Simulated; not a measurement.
All numbers below come from an electronic-structure code, DFT PBE, scalar-relativistic, plane waves, PAW. Cutoff 420 eV, Γ-centred 12×12×6 mesh (8-atom cell), Gaussian smearing of 0.10 eV, no spin polarisation.

The zero of energy is the elements' standard structures at the same level; no fitted shifts are applied.

Problem. Suggest a trial structure for a tetragonal metal with formula TiW3C4, with a formation energy near −0.06 eV/atom and about 10 Å³ per atom, in a cell of 8 atoms.

Solution. TiW3C4, space group P4/mmm (No. 123). Ti is surrounded by 6 C at 2.15–2.19 Å and 8 W at 3.04 Å; W on a site of symmetry 4mm is surrounded by 6 C at 2.11–2.24 Å and 4 Ti at 3.04 Å; around W on a site of symmetry 4/mmm lie 6 C at 2.19–2.20 Å; around C on a site of symmetry 4/mmm lie 2 W at 2.11 Å and 4 Ti at 2.19 Å; 2 more sites not described.

```
Ti W C
1.0
     3.09012    0.00000    0.00000
     0.00000    3.09012    0.00000
     0.00000    0.00000    8.69477
Ti W C
1 3 4
Direct
  0.50000 0.50000 0.00000
  0.00000 0.00000 0.75711
  0.00000 0.00000 0.24289
  0.50000 0.50000 0.50000
  0.00000 0.00000 0.00000
  0.50000 0.50000 0.24752
  0.00000 0.00000 0.50000
  0.50000 0.50000 0.75248
```

- Volume per atom: 10.38 Å³
- Density: 12.95 g/cm³
- Formation energy: −0.06 eV/atom
- Gap on the 12×12×6 mesh of the 8-atom cell: 0 eV (a metal)

The structure comes from a generated guess, relaxed at this level; another structure or a mixture of phases may lie lower. Other answers may fit too; this one was computed.

These runs have no spin–orbit coupling, which can matter for W. The reference form of C is held partly by dispersion forces, which this level lacks. A structure relaxed within its symmetry needn't be a true minimum. Another cell of TiW3C4 relaxed alike but with spin, in P-6m2, lies 84 meV/atom lower, so this cell isn't the stable form at this level.

Wall time of the runs with 8 atoms in the input, where recorded: PBE single point (2 runs), 5.2 to 18 s each; PBE cell relaxation (3 runs), 36 s to 6 min each. They ran on one thread of Arm Neoverse V2. Launch command: `dft run input.yaml --threads 1 --pin off --max-ram 2560MiB --backend cpu --events-out ev --progress --plain --runs-dir out`. This isn't a like-for-like benchmark. The hosts were shared, and the program was a development build.
